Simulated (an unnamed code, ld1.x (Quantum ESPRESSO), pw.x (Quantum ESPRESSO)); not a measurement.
Equation-of-state test of one ultrasoft potential (titanium (Ti))

Ti, ultrasoft, made with ld1.x (Quantum ESPRESSO) 7.5 (PBEsol, scalar-relativistic). Core [Ar], reference 3d2 4s1 4p1. Waves: 4s (bound): rcut 2.05, rcutus 2.70 bohr; 4s channel at 0.05 Ry: rcut 2.05, rcutus 2.70 bohr; 4p (bound): rcut 2.40, rcutus 3.00 bohr; 4p channel at 0.25 Ry: rcut 2.40, rcutus 3.00 bohr; 3d (bound): rcut 1.95, rcutus 2.70 bohr; 3d channel at -0.05 Ry: rcut 1.95, rcutus 2.70 bohr. Local part: all-electron potential smoothed inside 2.95 bohr (lloc = -1). Core correction: Bessel-smoothed model core inside 2.00 bohr. Augmentation charge: built from norm-conserving waves at rcut, not smoothed further.

Crystal test: bcc Ti in pw.x 7.5, no spin, 14³ k-points, Fermi–Dirac smearing 0.01 Ry, cutoffs 40/600 Ry. The lattice is a test structure that the element need not adopt, and mesh and smearing are coarse.

pw.x input:

```
&control
  calculation='scf', prefix='x', pseudo_dir='./', outdir='./tmp', tstress=.true., disk_io='none'
/
&system
  ibrav=0, nat=1, ntyp=1, ecutwfc=40, ecutrho=600, nbnd=9,
  occupations='smearing', smearing='fd', degauss=0.01
/
&electrons
  conv_thr=1e-09, mixing_beta=0.4, electron_maxstep=70
/
ATOMIC_SPECIES
Ti 1.0 Ti.UPF
CELL_PARAMETERS angstrom
  -1.60841916 1.60841916 1.60841916
  1.60841916 -1.60841916 1.60841916
  1.60841916 1.60841916 -1.60841916
ATOMIC_POSITIONS crystal
Ti 0.0000 0.0000 0.0000
K_POINTS automatic
14 14 14 0 0 0
```

```bash
pw.x < Ti.scf.in > Ti.scf.out
```

Problem. How does the run end?

Solution. It converges; the pressure is 2.11 GPa against 0.09 GPa from all-electron LAPW. The largest radius (3.00 bohr) exceeds half the bond length (2.63 bohr), so the spheres overlap, which is one possible source of error among others. This is a poor potential for the solid. Atomic configuration tests: 1 of 7 tests not solved or not reliable. The log shows:

```
     scf convergence threshold =      1.0E-09
     Exchange-correlation= PBESOL
     number of k points=   104  Fermi-Dirac smearing, width (Ry)=  0.0100
     iteration #  1     ecut=    40.00 Ry     beta= 0.40
     total energy              =     -13.02376792 Ry
     estimated scf accuracy    <       0.05308212 Ry
     iteration #  2     ecut=    40.00 Ry     beta= 0.40
     total energy              =     -13.02904454 Ry
     estimated scf accuracy    <       0.00315054 Ry
     iteration #  3     ecut=    40.00 Ry     beta= 0.40
     total energy              =     -13.02984908 Ry
     estimated scf accuracy    <       0.00003639 Ry
     iteration #  4     ecut=    40.00 Ry     beta= 0.40
     total energy              =     -13.02985834 Ry
     estimated scf accuracy    <       0.00002799 Ry
     [... 3 iterations left out ...]
     iteration #  8     ecut=    40.00 Ry     beta= 0.40
     total energy              =     -13.02986449 Ry
     estimated scf accuracy    <       0.00000002 Ry
     iteration #  9     ecut=    40.00 Ry     beta= 0.40
     total energy              =     -13.02986449 Ry
     estimated scf accuracy    <       0.00000001 Ry
     iteration # 10     ecut=    40.00 Ry     beta= 0.40
     total energy              =     -13.02986449 Ry
     estimated scf accuracy    <          2.1E-09 Ry
     iteration # 11     ecut=    40.00 Ry     beta= 0.40
     the Fermi energy is     8.3571 ev
!    total energy              =     -13.02986449 Ry
     estimated scf accuracy    <          8.1E-11 Ry
     smearing contrib. (-TS)   =      -0.00964937 Ry
     The total energy is F=E-TS. E is the sum of the following terms:
     one-electron contribution =       5.63584406 Ry
     hartree contribution      =       0.23377207 Ry
     xc contribution           =      -9.31123654 Ry
     ewald contribution        =      -9.57859471 Ry
     convergence has been achieved in  11 iterations
          total   stress  (Ry/bohr**3)                   (kbar)     P=       21.10
     Message from routine punch:
     Nothing written, as per user request (disk_io='none')
```

Run time: one of the runs behind this needed 1.6 s of wall time on one thread of Arm Neoverse V1. The host was shared with other jobs, which can slow a run.
